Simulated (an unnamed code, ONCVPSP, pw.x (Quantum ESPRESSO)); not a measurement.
As: does the ONCV potential hold in the solid?

* Element: arsenic
* Generator: ONCVPSP 4.0.1
* Type: optimised norm-conserving Vanderbilt (ONCV)
* Functional: LDA (Perdew-Wang 92)
* Relativity: scalar-relativistic
* Frozen core: [Ar] 3d10
* Valence charge: 5
* Reference configuration: 4s2 4p3
* Partial waves: 4s: rc 1.50 bohr, ncon 3, nbas 6, qcut 4.2 1/bohr, 2 projectors, debl 2.5 Ha; 4p: rc 2.20 bohr, ncon 5, nbas 9, qcut 3.8 1/bohr, 2 projectors, debl 2.3 Ha; d scattering state at 0.19 Ha: rc 2.58 bohr, ncon 4, nbas 7, qcut 4 1/bohr, 2 projectors, debl 1.9 Ha
* Local potential: polynomial inside 1.50 bohr (lpopt 5, dvloc0 1 Ha)
* Core correction: Teter function, parameters optimised by the program

Atomic tests: cutoffs needed: 12 Ha and 35 Ha (the cutoffs (Ha) at which the residual kinetic energy of the hardest occupied pseudo-wave falls to 1 and 0.1 mHa per electron); ghost test: no bound ghost flagged; GHOST(+) flagged for s at 149.3 eV; largest excitation error: -104 meV (all-electron minus pseudo) for 4s2 4p0, out of 4 test configurations.

Crystal test: diamond As in pw.x 7.5, no spin, 8³ k-points, Fermi–Dirac smearing 0.01 Ry, cutoffs 85/340 Ry. The reference is all-electron LAPW (unnamed code) with the same functional, mesh and smearing; V0 and B0 come from Birch–Murnaghan fits to the pressures at five volumes. Errors are pseudo minus all-electron; Δ is the rms difference of the E(V) curves that follow from these fits, minima aligned, over ±6 % about the mean V0. Mesh and smearing are coarse, so the numbers serve the comparison and aren't converged zero-temperature values; the lattice is a test structure that the element need not adopt.

All-electron: a0 = 5.972 Å (V0 = 26.63 Å³/atom), B0 = 53.9 GPa.

Q: How far does the potential miss the all-electron equation of state?

A: mean pressure error (GPa): -0.40; a0 (Å): 5.958; a0 error (%): -0.25; B0 error (%): +0.8; Δ (meV/atom): 2.3. The largest radius (2.58 bohr) exceeds half the bond length (2.44 bohr), so the spheres overlap, which is one possible source of error among others.

```tsv
V (Å³/atom)	P all-electron (GPa)	P pseudo (GPa)
25.251	3.16	2.70
25.916	1.54	1.11
26.580	0.10	-0.30
27.244	-1.18	-1.55
27.909	-2.32	-2.67
```

Q: At the middle volume, how do free energy and pressure move when the wave cutoff is lowered (ecutrho kept at four times it)?

A:

```json
{"cutoff (Ry)": "38", "shift of F (meV/atom)": "+29.5", "shift of P (GPa)": "-0.10"}
{"cutoff (Ry)": "51", "shift of F (meV/atom)": "+22.1", "shift of P (GPa)": "+0.01"}
{"cutoff (Ry)": "68", "shift of F (meV/atom)": "+8.1", "shift of P (GPa)": "-0.06"}
```

The run at the middle volume (29 k-points, 7 iterations) took about 22 s on one core of a shared host (Intel(R) Xeon(R) Processor @ 2.60GHz, 24 threads, 32 GiB, load 11).
